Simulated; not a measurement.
input.yaml

```yaml
crystal:
  lattice:
    - [0.0, 2.5803693435, 2.5803693435]
    - [2.5803693435, 0.0, 2.5803693435]
    - [2.5803693435, 2.5803693435, 0.0]
  atoms:
    - { symbol: Ni, position: [0.125, 0.125, 0.125] }
    - { symbol: Ni, position: [0.875, 0.875, 0.875] }
hamiltonian:
  xc: rpbe
  pseudopotentials:
    kind: paw
    paw:
      Ni: "pseudopotentials/Ni.paw"
basis:
  ecutwfc: 420
  fft_grid_basis: typed
kpoints:
  mp_grid: { grid: [17, 17, 17], shift: [0, 0, 0] }
magnetization:
  spin_polarized: false
scf:
  occupations: { method: fermi_dirac, width: 0.1 }
```

Terminal output

```
Engine: dft, aarch64-unknown-linux-gnu
Pseudopotentials: kind: paw
Pseudopotential: Ni, paw, valence charge 18, recommended cutoff 420 eV (normal) 
Functional definition: RPBE
  parameter kappa = 0.804
  parameter beta = 0.06672455060314922
  exchange = rpbe_x(kappa = kappa, mu = beta*pi^2/3)
  correlation = pbe_c(beta = beta)
Crystal: 2 atoms, lattice volume = 34.362 Å³
Basis set: ecut = 420 eV, 645 PW (Γ)
Bands: 22, of which v1, the nominal top of the filled ones, is band 18 counted from 1 (17 counted from 0)
Symmetry: 48 space group operations
Space group: Fd-3m (ITA 227), of the structure as read, at distance tolerance 3.3e-5 Å
k-points: 165 of 4913
Non-local potential: Ni, projectors of the file, l = 0: 3, l = 1: 2, l = 2: 3, l = 3: 1
PAW form: soft (Blöchl's): semilocal exchange-correlation on the pseudo side does not see the compensation charge
PAW frozen core: Ni, regenerated for the run's functional, and the local potential with it (the file was generated under x = pbe(κ = 0.804, μ = 0.2195149727645171), c = pbe(β = 0.06672455060314922))
PAW one-centre angular grid: Ni, 590 points (default); XC on 64 Gauss nodes
Initial density: superposition of atomic densities (neutral atoms: chi_scale 0, normalization atom), corrected by the library's trained network
Initial wavefunctions: pseudopotential atomic-orbital guess
Functional: x = rpbe, c = pbe(β = 0.06672455060314922)
SCF iter   1: F=—  HF=-11687.117218 eV  |F-HF|=—  |Δ(HF+E_count)|=         —  Δρ=1.79e-2  dr2=6.16e-2  ethr=1.77e-3  ⟨swp⟩=5.5  Hψ=13680  notcnv=0
SCF iter   2: F=—  HF=-11687.142129 eV  |F-HF|=—  |Δ(HF+E_count)|=   2.49e-2  Δρ=3.30e-2  dr2=2.00e-1  ethr=1.71e-4  ⟨swp⟩=2.0  Hψ=8082  notcnv=0
SCF iter   3: F=—  HF=-11687.110330 eV  |F-HF|=—  |Δ(HF+E_count)|=   3.18e-2  Δρ=5.50e-3  dr2=6.06e-3  ethr=1.71e-4  ⟨swp⟩=2.0  Hψ=6529  notcnv=0
SCF iter   4: F=—  HF=-11687.109259 eV  |F-HF|=—  |Δ(HF+E_count)|=   1.07e-3  Δρ=7.00e-4  dr2=1.14e-4  ethr=1.68e-5  ⟨swp⟩=2.3  Hψ=6776  notcnv=0
SCF iter   5: F=—  HF=-11687.109247 eV  |F-HF|=—  |Δ(HF+E_count)|=   1.16e-5  Δρ=2.46e-5  dr2=6.84e-8  ethr=3.18e-7  ⟨swp⟩=2.2  Hψ=5565  notcnv=0
SCF iter   6: F=—  HF=-11687.109245 eV  |F-HF|=—  |Δ(HF+E_count)|=   1.89e-6  Δρ=3.27e-5  dr2=1.88e-7  ethr=1.90e-10  ⟨swp⟩=3.6  Hψ=10581  notcnv=0
SCF iter   7: F=-11687.109245 eV  HF=-11687.109245 eV  |F-HF|=3.27e-8  |Δ(HF+E_count)|=   2.97e-8  Δρ=1.29e-5  dr2=2.80e-8  ethr=1.90e-10  ⟨swp⟩=1.0  Hψ=9518  notcnv=0
SCF 1 converged in 7 iterations: F = -11687.109245 eV  dr2 = 2.80e-8
SCF converged after 7 iterations
Free energy (F): -11687.109245 eV
Harris-Foulkes:  -11687.109245 eV  (|F-HF|=3.27e-8)
Internal energy: -11686.890309 eV  (E = F + TS)
E sigma→0 (E₀):  -11686.999777 eV
Entropy (-TS):   -0.218937 eV (-109.468 meV/atom)
Fermi energy:    9.885750 eV
--- Per-component energies (eV) ---
  E_band       = -854.093874
  E_kinetic    = 562.323701
  E_local      = -9012.330045  (includes V_loc(G=0)·N_el)
  E_nonlocal   = 1279.537915
  E_hartree    = 3796.215680
  E_xc         = -165.572247
  E_vxc        = -212.750843  (∫ρ·V_xc dr)
  E_paw        = -3277.127104  (= ΣΔE_a)
  E_vpaw       = -1063.326601  (= ΣTr[D̂ρ^β])
  E_aug_tail   = 0.001046  (compensation charges beyond the density's cutoff)
  E_ewald      = -4869.850563
  E_core_change = -0.088691  (= ΣΔE_core)
  E_smearing   = -0.218937  (= −TS)
  E_closure    = 0.000000  (closes the sum)
  Σ components = -11687.109245   (vs F -11687.109245, Δ=0.00e0)
```

Cost: the run behind this (2 atoms in its input) took 4.4 s on 2 threads of Arm Neoverse N1. The host was shared, and the program was a development build.
